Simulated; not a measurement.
TiS₂ (1T monolayer), relaxed with r2SCAN in a PAW code. In-plane lattice: a = 3.425 Å, b = 3.425 Å, γ = 120.0°; thickness between the outer nuclei 2.80 Å. Around Ti lie 6 S at 2.42 Å; around S lie 3 Ti at 2.42 Å.

The axes x, y and z are those of this cell:
```yaml
crystal:
  lattice:
    - [3.42550, 0.00000, 0.00000]
    - [-1.71275, 2.96657, 0.00000]
    - [0.00000, 0.00000, 30.11318]
  atoms:
    - { symbol: Ti, position: [0.00000, 0.00000, 0.29887] }
    - { symbol: S, position: [0.33333, 0.66667, 0.34540] }
    - { symbol: S, position: [0.66667, 0.33333, 0.25234] }
```
Two periodic directions, a and b.

Unstrained: With r2SCAN the valence top lies at Γ and the conduction bottom at M, 0.349 eV higher; the smallest vertical gap, at Γ, is 0.646 eV. With HSE06 the valence top lies at Γ and the conduction bottom at M, 0.840 eV higher; the smallest vertical gap, at Γ, is 1.202 eV. Meshes: r2SCAN 12×12×1, HSE06 6×6×1. Strains are changes of length per length. After each strain the atoms were relaxed again with r2SCAN in this cell and within any symmetry left, so distortions that break it or need a larger cell weren't tested; points keep the names that they have in the unstrained zone. The cell comes from a prototype generator: it can be a known phase or a hypothetical one. Spin polarisation is off.

**Question.** Apply uniaxial -1.0 % along x, other directions held. How far does the gap move, against the unstrained cell?

**Answer.** r2SCAN: the gap goes from 0.349 to 0.248 eV (-0.101 eV); with r2SCAN the top three valence levels at Γ, grouped 2+1 from the top over 1353 meV, become 1+1+1 over 1470 meV. HSE06: the gap goes from 0.840 to 0.726 eV (-0.115 eV). The r2SCAN energy rises by 0.9 meV an atom.

**Question.** Apply uniaxial -3.0 % along x, other directions held. How far does the gap move, against the unstrained cell?

**Answer.** r2SCAN: the gap goes from 0.349 to 0.022 eV (-0.328 eV); the M points, equivalent before, split by 46 meV, and the conduction bottom lies at those like (0, 1/2, 0); so small a gap is at the limit of these settings. HSE06: the gap goes from 0.840 to 0.465 eV (-0.375 eV); the M points, equivalent before, split by 56 meV, and the conduction bottom lies at those like (0, 1/2, 0). The r2SCAN energy rises by 8.7 meV an atom.

**Question.** Estimate what uniaxial +3.0 % along x, other directions held does to the gap.

**Answer.** r2SCAN: the gap goes from 0.349 to 0.413 eV (+0.064 eV); with r2SCAN the top three valence levels at Γ, grouped 2+1 from the top over 1353 meV, become 1+1+1 over 1216 meV. HSE06: the gap goes from 0.840 to 0.921 eV (+0.080 eV). The r2SCAN energy rises by 7.9 meV an atom.

**Question.** Estimate what uniaxial +2.0 % along x, other directions held does to the gap.

**Answer.** r2SCAN: the gap goes from 0.349 to 0.391 eV (+0.041 eV); with r2SCAN the top three valence levels at Γ, grouped 2+1 from the top over 1353 meV, become 1+1+1 over 1262 meV. HSE06: the gap goes from 0.840 to 0.893 eV (+0.053 eV). The r2SCAN energy rises by 3.6 meV an atom.

**Question.** Apply uniaxial +1.0 % along x, other directions held. How far does the gap move, against the unstrained cell?

**Answer.** r2SCAN: the gap goes from 0.349 to 0.371 eV (+0.022 eV); with r2SCAN the top three valence levels at Γ, grouped 2+1 from the top over 1353 meV, become 1+1+1 over 1306 meV. HSE06: the gap goes from 0.840 to 0.868 eV (+0.028 eV). The r2SCAN energy rises by 0.9 meV an atom.

**Question.** Estimate what uniaxial +4.0 % along x, other directions held does to the gap.

**Answer.** r2SCAN: the gap goes from 0.349 to 0.435 eV (+0.086 eV); with r2SCAN the top three valence levels at Γ, grouped 2+1 from the top over 1353 meV, become 1+1+1 over 1173 meV. HSE06: the gap goes from 0.840 to 0.947 eV (+0.107 eV). The r2SCAN energy rises by 13.8 meV an atom.

**Question.** Estimate what uniaxial -2.0 % along x, other directions held does to the gap.

**Answer.** r2SCAN: the gap goes from 0.349 to 0.138 eV (-0.211 eV); the M points, equivalent before, split by 26 meV, and the conduction bottom lies at those like (0, 1/2, 0); so small a gap is at the limit of these settings. HSE06: the gap goes from 0.840 to 0.601 eV (-0.239 eV); the M points, equivalent before, split by 34 meV, and the conduction bottom lies at those like (0, 1/2, 0). The r2SCAN energy rises by 3.8 meV an atom.

**Question.** Apply uniaxial -4.0 % along x, other directions held. How far does the gap move, against the unstrained cell?

**Answer.** r2SCAN: gap 0.35 before, none (overlap 0.10) after (eV); it has closed. HSE06: the gap goes from 0.840 to 0.318 eV (-0.522 eV); the M points, equivalent before, split by 81 meV, and the conduction bottom lies at those like (0, 1/2, 0). The r2SCAN energy rises by 15.5 meV an atom.

Overlapping bands make a metal at that level, for which these meshes are coarse; small forces, stresses and energy differences are uncertain. A small overlap in a semilocal functional can be an artefact that a hybrid or GW lifts.

The meshes of the hybrids are coarse, so their gaps aren't converged to the digits shown.

For some runs the program warns that the potential is rough where the density is thin, which bears on the empty states there.

The splittings at Γ are without spin-orbit coupling, which regroups them where it is of like size.

Wall times with 3 atoms in the input: r2SCAN single point (9 runs), 8.6 to 18 s each on 2 threads; HSE06 single point (9 runs), 17 to 29 s each on one NVIDIA H100 GPU, with 2 threads. They ran on 2 threads of AMD EPYC 7R13 (Zen 3), plus one NVIDIA H100 GPU for 9 of the runs. This isn't a like-for-like benchmark. The hosts were shared, and the program was a development build.
